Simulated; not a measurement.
# P, dhcp: geometry optimisation

The calculation used DFT, revPBE, plane waves (420 eV) with PAW, scalar-relativistic. (PAW data from PBE, frozen cores regenerated.)

k-point mesh 13×13×4, Fermi-Dirac smearing 0.1 eV, no spin polarisation. Cell and atoms relax.

Starting structure:

```yaml
crystal:
  lattice:
    - [2.78185738, 0.0, 0.0]
    - [-1.39092869, 2.4091591608, 0.0]
    - [0.0, 0.0, 9.0855462031]
  atoms:
    - { symbol: P, position: [0.0, 0.0, 0.0] }
    - { symbol: P, position: [0.0, 0.0, 0.5] }
    - { symbol: P, position: [0.3333333333, 0.6666666667, 0.25] }
    - { symbol: P, position: [0.6666666667, 0.3333333333, 0.75] }
hamiltonian:
  xc: revpbe
  pseudopotentials:
    kind: paw
    paw:
      P: "pseudopotentials/P.paw"
basis:
  ecutwfc: 420
  fft_grid_basis: typed
kpoints:
  mp_grid: { grid: [13, 13, 4], shift: [0, 0, 0] }
magnetization:
  spin_polarized: false
scf:
  occupations: { method: fermi_dirac, width: 0.1 }
relax:
  max_steps: 60
  f_tol: 0.01
  cell: {}
output:
  write_density: true
  write_potential: true
  elf: true
  volumetric_format: npy
```

Task: What cell does the relaxation end in?

Result: P6_3/mmc with a = 2.638 Å, c = 9.888 Å (c/a = 3.749); 14.89 Å³ per atom against 15.22 at the start (-2.2 %).

Task: How much energy does the relaxation gain?

Result: 29.6 meV per atom.

Run time: the revPBE relaxation behind this (4 atoms in its input) took 17 s on 2 threads of Arm Neoverse V1. Command: `dft run input.yaml --threads 2 --pin off --max-ram 5120MiB --backend cpu --events-out ev --progress --plain --runs-dir out`. The host was shared with other jobs. The program was a development build.
